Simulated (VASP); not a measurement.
# Cr (Im-3m) in VASP: a series of runs

One crystal, Cr, is run at these levels: PBEsol; tasks: relaxation of cell and atoms, electrostatic potential.

Program: VASP 6.6.1. These are calculated values, not measurements. Logs are shortened: lines on timing, memory, paths and dates and some standing lists are left out, and cuts for length are marked.

## Step 1: Starting point

Symmetry: Im-3m, No. 229, cubic system. The conventional cell has a = 2.800 Å, b = 2.800 Å, c = 2.800 Å, α = 90.00°, β = 90.00°, γ = 90.00°. Cr (site symmetry m-3m) has 8 Cr at 2.42 Å as nearest neighbours.

The cell was built by a generator and needn't be a form met in nature.

## Step 2: Relaxation of cell and atoms, PBEsol

INCAR reads:

```
PREC = Accurate ; ENCUT = 600
EDIFF = 1E-7 ; ISMEAR = 1
SIGMA = 0.1 ; LREAL = F
LASPH = T ; NELM = 120
ALGO = Normal ; ISIF = 3
LWAVE = F ; LCHARG = F
GGA = PS ; IBRION = 2
NSW = 40 ; EDIFFG = -0.005
```

KPOINTS reads:

```
Automatic mesh
0
Gamma
  20 20 20
```

POSCAR reads:

```
Cr
1.0
   -1.4000000000      1.4000000000      1.4000000000
    1.4000000000     -1.4000000000      1.4000000000
    1.4000000000      1.4000000000     -1.4000000000
Cr
1
Direct
    0.0000000000      0.0000000000      0.0000000000
```

Potentials or basis: VASP PAW PBE potentials, release 64 (Cr_pv).

Launch:

```console
> cat potpaw_PBE.64/Cr_pv/POTCAR > POTCAR
> mpirun -np 1 vasp_std > vasp.out
```

OUTCAR:

```text
PREC = Accurate
   ENCUT = 600
   EDIFF = 1E-7
   ISMEAR = 1
   LREAL = F
   LASPH = T
   NELM = 120
   ISIF = 3
   GGA = PS
   IBRION = 2
   NSW = 40
   EDIFFG = -0.005

 ion  position               nearest neighbor table
   1  0.000  0.000  0.000-

  LATTYP: Found a body centered cubic cell.
 ALAT       =     2.8000000000

  Lattice vectors:

 A1 = (  -1.4000000000,   1.4000000000,   1.4000000000)
 A2 = (   1.4000000000,  -1.4000000000,   1.4000000000)
 A3 = (   1.4000000000,   1.4000000000,  -1.4000000000)

Analysis of symmetry for initial positions (statically):
=====================================================================
 Subroutine PRICEL returns:
 Original cell was already a primitive cell.

 Routine SETGRP: Setting up the symmetry group for a
 body centered cubic supercell.

 Subroutine GETGRP returns: Found 48 space group operations
 (whereof 48 operations were pure point group operations)
 out of a pool of 48 trial point group operations.

The static configuration has the point symmetry O_h .

Analysis of symmetry for dynamics (positions and initial velocities):
=====================================================================
 Subroutine PRICEL returns:
 Original cell was already a primitive cell.

 Routine SETGRP: Setting up the symmetry group for a
 body centered cubic supercell.

 Subroutine GETGRP returns: Found 48 space group operations
 (whereof 48 operations were pure point group operations)
 out of a pool of 48 trial point group operations.

The dynamic configuration has the point symmetry O_h .

 Subroutine INISYM returns: Found 48 space group operations
 (whereof 48 operations are pure point group operations),
 and found     1 'primitive' translations

----------------------------------------------------------------------------------------

                                     Primitive cell

  volume of cell :      10.9760

  direct lattice vectors                    reciprocal lattice vectors
    -1.400000000  1.400000000  1.400000000     0.000000000  0.357142857  0.357142857
     1.400000000 -1.400000000  1.400000000     0.357142857  0.000000000  0.357142857
     1.400000000  1.400000000 -1.400000000     0.357142857  0.357142857  0.000000000

  length of vectors
     2.424871131  2.424871131  2.424871131     0.505076272  0.505076272  0.505076272

  position of ions in fractional coordinates (direct lattice)
     0.000000000  0.000000000  0.000000000

  ion indices of the primitive-cell ions
   primitive index   ion index
                 1           1

----------------------------------------------------------------------------------------

 KPOINTS: Automatic mesh

Automatic generation of k-mesh.
 Grid dimensions read from file:
 generate k-points for:   20   20   20

 Generating k-lattice:

  Cartesian coordinates                     Fractional coordinates (reciprocal lattice)
     0.000000000  0.017857143  0.017857143     0.050000000  0.000000000  0.000000000
     0.017857143  0.000000000  0.017857143     0.000000000  0.050000000  0.000000000
     0.017857143  0.017857143  0.000000000     0.000000000  0.000000000  0.050000000

  Length of vectors
     0.025253814  0.025253814  0.025253814

  Shift w.r.t. Gamma in fractional coordinates (k-lattice)
     0.000000000  0.000000000  0.000000000

 Subroutine IBZKPT returns following result:
 ===========================================

 Found    256 irreducible k-points:

 Following reciprocal coordinates:
            Coordinates               Weight
  0.000000  0.000000  0.000000      1.000000
  0.050000  0.000000  0.000000     12.000000
  0.100000  0.000000  0.000000     12.000000
  0.150000  0.000000  0.000000     12.000000
  0.200000  0.000000  0.000000     12.000000
  0.250000  0.000000  0.000000     12.000000
[... 16 lines left out ...]
  0.200000  0.100000 -0.000000     48.000000
  0.250000  0.100000  0.000000     48.000000
 [... further k-points ...]
   k-points           NKPTS =    256   k-points in BZ     NKDIM =    256   number of bands    NBANDS=     10
   number of dos      NEDOS =    301   number of ions     NIONS =      1
   total plane-waves  NPLWV =   8000
   dimension x,y,z NGX =    20 NGY =   20 NGZ =   20
   dimension x,y,z NGXF=    40 NGYF=   40 NGZF=   40
   ions per type =               1
   NGX,Y,Z   is equivalent  to a cutoff of  13.71, 13.71, 13.71 a.u.
   NGXF,Y,Z  is equivalent  to a cutoff of  27.42, 27.42, 27.42 a.u.
 SYSTEM =  unknown system
   PREC   = accura    normal or accurate (medium, high low for compatibility)
   ISTART =      0    job   : 0-new  1-cont  2-samecut
   ICHARG =      2    charge: 1-file 2-atom 10-const
   ISPIN  =      1    spin polarized calculation?
   LNONCOLLINEAR =      F non collinear calculations
   LSORBIT =      F    spin-orbit coupling
   LASPH  =      T    aspherical Exc in radial PAW
   ENCUT  =  600.0 eV  44.10 Ry    6.64 a.u.   4.84  4.84  4.84*2*pi/ulx,y,z
   NELM   =    120;   NELMIN=  2; NELMDL= -5     # of ELM steps
   EDIFF  = 0.1E-06   stopping-criterion for ELM
   LREAL  =      F    real-space projection
   EDIFFG = -.5E-02   stopping-criterion for IOM
   NSW    =     40    number of steps for IOM
   IBRION =      2    ionic relax: 0-MD 1-quasi-New 2-CG
   NFREE  =      1    steps in history (QN), initial steepest desc. (CG)
   ISIF   =      3    stress and relaxation
   ISYM   =      2    0-nonsym 1-usesym 2-fastsym
   POTIM  = 0.5000    time-step for ionic-motion
   TEBEG  =    0.0;   TEEND  =   0.0 temperature during run
   PSTRESS=    0.0 pullay stress
   NELECT =      12.0000    total number of electrons
   NUPDOWN=      -1.0000    fix difference up-down
   EMIN   =  10.00;   EMAX   =-10.00  energy-range for DOS
   EFERMI =   0.00;   METHOD = LEGACY
   ISMEAR =     1;   SIGMA  =   0.10  broadening in eV -4-tet -1-fermi 0-gaus
   EFERMI_NEDOS =   21; number of points for ismear=-14 and -15
   IALGO  =     38    algorithm
   IMIX   =      4    mixing-type and parameters
     AMIX     =   0.40;   BMIX     =  1.00
     AMIX_MAG =   1.60;   BMIX_MAG =  1.00
  volume/ion in A,a.u.               =      10.98        74.07
  Fermi-wavevector in a.u.,A,eV,Ry     =   1.686503  3.187029 38.698964  2.844294
  Thomas-Fermi vector in A             =   2.769157
   LORBIT       =      0    0 simple, 1 ext, 2 COOP (PROOUT), +10 PAW based schemes
   GGA     = PS    functional components
   LHFCALC =     F    Hartree Fock is set to
   AEXX    =    0.0000 exact exchange contribution
   IVDW    =     0    specifies the selected vdW correction
   LEPSILON=     F    determine dielectric tensor
   LRPA    =     F    only Hartree local field effects (RPA)
 conjugate gradient relaxation of ions
 non-spin polarized calculation
 Methfessel and Paxton  Order N= 1 SIGMA  =   0.10
  energy-cutoff  :      600.00
  volume of cell :       10.98
 maximum number of plane-waves:       378
   NGX =  9   NGY =  9   NGZ =  9

--------------------------------------- Ionic step        1  -------------------------------------------

 number of electron      12.0000009 magnetization

 Free energy of the ion-electron system (eV)
  ---------------------------------------------------
  ext. energy  EPLUGINS =         0.00000000
  ---------------------------------------------------
  free energy    TOTEN  =       -10.24209055 eV

  energy without entropy =      -10.24201255  energy(sigma->0) =      -10.24206455

------------------------ aborting loop because EDIFF is reached ----------------------------------------

  FORCE on cell =-STRESS in cart. coord.  units (eV):
  Direction    XX          YY          ZZ          XY          YZ          ZX
  --------------------------------------------------------------------------------------
  -------------------------------------------------------------------------------------
  Total        0.2579235      0.2579235      0.2579235     -0.0000000      0.0000000     -0.0000000
  in kB       37.6493390     37.6493390     37.6493390     -0.0000000      0.0000000     -0.0000000
  external PRESSURE =      37.6493390 kB  Pullay stress =       0.0000000 kB
[... 55 lines left out ...]
  energy  without entropy=      -10.2378357970  energy(sigma->0) =      -10.23798069

--------------------------------------- Ionic step        3  -------------------------------------------

 number of electron      12.0000008 magnetization

 Free energy of the ion-electron system (eV)
  ---------------------------------------------------
  ext. energy  EPLUGINS =         0.00000000
  ---------------------------------------------------
  free energy    TOTEN  =       -10.24373746 eV

  energy without entropy =      -10.24361053  energy(sigma->0) =      -10.24369515

 E-fermi :  11.3980     XC(G=0): -14.0590

 val. band max:       11.3890992221   @ k =   0.1000   0.0500   0.0500
 cond. band min:      11.4116165825   @ k =   0.4500   0.1000   0.0000
 fundamental gap:      0.0225173604
 Fermi energy:        11.3979731365

 k-point     1 :       0.0000    0.0000    0.0000
  band No.  band energies     occupation
      1     -31.1515      2.00000
      2     -31.1515      2.00000
      3     -31.1515      2.00000
      4       3.3563      2.00000
      5      10.4158      2.00000
      6      10.4158      2.00000
      7      10.4158      2.00000
      8      12.5457     -0.00000
      9      12.5457     -0.00000
     10      18.4858      0.00000
[... 287 lines left out ...]
 k-point    24 :       0.2500    0.1000    0.0000
  band No.  band energies     occupation
      1     -31.8580      2.00000
      2     -31.3779      2.00000
      3     -31.1917      2.00000
      4       6.5961      2.00000
      5       9.3026      2.00000
      6       9.8712      2.00000
      7      12.1612     -0.00000
      8      12.8524     -0.00000
      9      13.2427     -0.00000
     10      18.4853      0.00000

 [... further k-points ...]

------------------------ aborting loop because EDIFF is reached ----------------------------------------

  FORCE on cell =-STRESS in cart. coord.  units (eV):
  Direction    XX          YY          ZZ          XY          YZ          ZX
  --------------------------------------------------------------------------------------
  -------------------------------------------------------------------------------------
  Total       -0.0025244     -0.0025244     -0.0025244      0.0000000     -0.0000000      0.0000000
  in kB       -0.3637435     -0.3637435     -0.3637435      0.0000000     -0.0000000      0.0000000
  external PRESSURE =      -0.3637435 kB  Pullay stress =       0.0000000 kB
[... 16 lines left out ...]
  FREE ENERGIE OF THE ION-ELECTRON SYSTEM (eV)
  ---------------------------------------------------
  free  energy   TOTEN  =       -10.2437374639 eV

  energy  without entropy=      -10.2436105287  energy(sigma->0) =      -10.24369515

 reached required accuracy - stopping structural energy minimisation
```

It took 23 s on 1 thread of Intel Xeon 6975P-C (Granite Rapids), shared host; peak memory 0.16 GiB.

What came out:

| Quantity | Value |
| --- | --- |
| Free energy | -10.2437 eV |
| Relaxed volume | 11.12 Å³/atom |
| Relaxed cell | a = 2.435 Å, b = 2.435 Å, c = 2.435 Å, α = 109.47°, β = 109.47°, γ = 109.47° |
| Space group after relaxing (to 0.05 Å) | Im-3m (No. 229) |
| Energy gained by relaxing | 1.6 meV/atom |
| Ionic steps | 3 |
| Pressure after relaxing | 0.0 GPa |
| Band gap on the k mesh | none (metal or under the smearing width) |

The path:
```
step  energy change (eV)  largest force (eV/Å)  pressure (GPa)  volume (Å³)
   1              0.0000                0.0000            3.76        10.98
   2              0.0040                0.0000           -6.55        11.39
   3             -0.0016                0.0000           -0.04        11.12
```

Final structure:
```xyz
1
Lattice="-1.4061 1.4061 1.4061 1.4061 -1.4061 1.4061 1.4061 1.4061 -1.4061" Properties=species:S:1:pos:R:3 pbc="T T T"
Cr    0.0000    0.0000    0.0000
```

Caveat: the PAW data sets were made with another functional, which shifts forces and pressure a little; the run has no spin polarisation. Spin polarisation is off, so any magnetic state and its effect on volume and gap are missing.

## Step 3: Electrostatic potential, PBEsol

This run uses another cell than the first one, of 11.12 Å³/atom, 1.013 times its volume.

INCAR reads:

```
SYSTEM = Cr
PREC = Accurate
ENCUT = 520
EDIFF = 1E-7
ISMEAR = 1
SIGMA = 0.1
LREAL = .FALSE.
LASPH = .TRUE.
NELM = 150
ALGO = Normal
ISIF = 2
LWAVE = .FALSE.
LCHARG = .TRUE.
GGA = PS
LVHAR = .TRUE.
```

KPOINTS reads:

```
Automatic mesh
0
G
  20 20 20
  0 0 0
```

POSCAR reads:

```
Cr                                      
1.0
   -1.4060670203      1.4060670203      1.4060670203
    1.4060670203     -1.4060670203      1.4060670203
    1.4060670203      1.4060670203     -1.4060670203
  Cr            
     1
Direct
     0.0000000000000000    0.0000000000000000    0.0000000000000000
```

Potentials or basis: VASP PAW PBE potentials, release 64 (Cr_pv).

Launch:

```console
> cat potpaw_PBE.64/Cr_pv/POTCAR > POTCAR
> mpirun -np 1 vasp_std > vasp.out
```

Run time: 9.4 s. Hardware: 1 thread of Intel Xeon 6975P-C (Granite Rapids), shared host; peak memory 0.14 GiB.

Results (log left out):

* Free energy: -10.2439 eV
* Pressure: 0.0 GPa
* Band gap on the k mesh: none (metal or under the smearing width)

Levels at points of the mesh, in eV from the Fermi level:
| k point | band 2 | band 3 | band 4 | band 5 | band 6 | band 7 | band 8 | band 9 | band 10 |
| --- | --- | --- | --- | --- | --- | --- | --- | --- | --- |
| (0.00, 0.00, 0.00) | -42.55 | -42.55 | -8.04 | -0.98 | -0.98 | -0.98 | 1.15 | 1.15 | 7.09 |
| (0.50, 0.00, 0.00) | -42.88 | -42.56 | -4.67 | -2.62 | 1.17 | 1.18 | 1.51 | 3.00 | 7.09 |
| (0.50, 0.50, 0.50) | -43.26 | -43.26 | -4.61 | -4.61 | 2.58 | 2.58 | 2.58 | 7.09 | 10.90 |

Caveat: the PAW data sets were made with another functional, which shifts forces and pressure a little; the run has no spin polarisation. Spin polarisation is off, so any magnetic state and its effect on volume and gap are missing.
